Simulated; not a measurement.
# RbO: the cost of one run

Computed with an electronic-structure code (DFT PBEsol, scalar-relativistic, plane waves, PAW, unless a step's input says otherwise).

The COD entry's cell or inner coordinates are ideal or old and differ from later refinements, so a difference from it is no clean test against experiment.

### Step 1. Starting point

It takes space group Immm (No. 71, orthorhombic). The conventional cell has a = 4.201 Å, b = 5.983 Å, c = 7.075 Å, α = 90.00°, β = 90.00°, γ = 90.00°. Rb (site symmetry mm2) has 6 O at 2.85 to 2.86 Å as nearest neighbours. Around O (site symmetry m2m) lie 1 O at 1.50 Å.

Structure file:

```xyz
4
Lattice="-2.1005 2.9915 3.5375 2.1005 -2.9915 3.5375 2.1005 2.9915 -3.5375" Properties=species:S:1:pos:R:3 pbc="T T T"
Rb    0.0000    0.0000    1.7687
Rb    0.0000    0.0000    5.3063
O     0.0000    3.7394    0.0000
O     0.0000    2.2436    0.0000
```

The structure comes from the Crystallography Open Database.

### Step 2. A distortion that keeps the symmetry

What differs from the listed cell: strain xx, yy, zz, yz, xz, xy = -2.6, -1.6, -5.1, +0.0, +0.0, +0.0 %; atoms moved by 0.03 Å root mean square, at most 0.04 Å.

Input file input.yaml:

```yaml
crystal:
  lattice:
    - [-2.046580165, 2.942229995, 3.356839875]
    - [2.046580165, -2.942229995, 3.356839875]
    - [2.046580165, 2.942229995, -3.356839875]
  atoms:
    - { symbol: Rb, position: [0.255599678, 0.255599678, 0.0] }
    - { symbol: Rb, position: [0.744400322, 0.744400322, 0.0] }
    - { symbol: O, position: [0.622462791, 0.0, 0.622462791] }
    - { symbol: O, position: [0.377537209, 0.0, 0.377537209] }
basis:
  ecutwfc: 420
kpoints:
  mp_grid: { grid: [8, 8, 8] }
hamiltonian:
  xc: pbesol
scf:
  occupations: { method: gaussian, width: 0.02 }
output:
  forces: true
  stress: true
  eigenvalues: true
```

What time and memory should one allow on 1 thread of an Arm CPU, shared host?

About 6.8 s, with a peak of 0.4 GiB.
